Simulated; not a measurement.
Wurtzite InP, relaxed with r2SCAN, was run under altered settings. All numbers are computed, without spin polarisation but where a row says otherwise.

```yaml
crystal:
  lattice:
    - [4.17026, 0.00000, 0.00000]
    - [-2.08513, 3.61155, 0.00000]
    - [0.00000, 0.00000, 6.84488]
  atoms:
    - { symbol: In, position: [0.33333, 0.66667, 0.00025] }
    - { symbol: In, position: [0.66667, 0.33333, 0.50025] }
    - { symbol: P, position: [0.33333, 0.66667, 0.37475] }
    - { symbol: P, position: [0.66667, 0.33333, 0.87475] }
```

The base run's other keys:
```yaml
kpoints:
  mp_grid: { grid: [6, 6, 2] }
hamiltonian:
  xc: hse06
scf:
  occupations: { method: fixed }
  n_extra_bands: 5
```

It takes 14 iterations with 1985 plane waves at 420 eV and 14 k points, and leaves a mean stress of -0.27 GPa. The gap over this mesh is 1.419 eV. It ran on 4 threads of Arm Neoverse N1 (shared host).

Outcomes, with energy and stress as changes against the base:
```tsv
setting	outcome	ΔF (meV/atom)	Δ mean stress (GPa)	gap on the mesh (eV)	iterations	wall time
PBE hybrid, exx coeff 0.4, omega 0.3 1/Å	converged	–	-0.6	1.664	16	41 s
PBE hybrid, exx coeff 0.4, omega 0.5 1/Å	converged	–	+0.2	1.257	15	40 s
hamiltonian.dispersion: d4	converged	-313	-2.0	1.419	14	40 s
```
A dash marks a value that wasn't obtained or can't be compared. Stress is positive in compression. The base took 38 s. The base's mesh is coarse for a hybrid, so its own values aren't converged.

- PBE hybrid, exx coeff 0.4, omega 0.3 1/Å. That is 40 % exact exchange, screened with ω = 0.3 1/Å, against HSE06's 25 % screened at 0.208 1/Å. The mean stress moves by -0.6 GPa and the gap on the mesh by +0.245 eV (to 1.664). Totals of different functionals aren't comparable.
- PBE hybrid, exx coeff 0.4, omega 0.5 1/Å. That is 40 % exact exchange, screened with ω = 0.5 1/Å, against HSE06's 25 % screened at 0.208 1/Å. The mean stress moves by +0.2 GPa and the gap on the mesh by -0.163 eV (to 1.257). Totals of different functionals aren't comparable.
- hamiltonian.dispersion: d4. The free energy moves by -313 meV an atom, the mean stress by -2.0 GPa and the gap on the mesh by 0.000 eV (to 1.419). A pairwise correction adds to energy, forces and stress and leaves the bands alone.

Spin-orbit coupling is left out, which matters wherever the heavy atoms make up the band edges.

The program warns that its thresholds are loose for a hybrid's stress.

The meshes of the hybrids are coarse, so their gaps aren't converged to the digits shown.
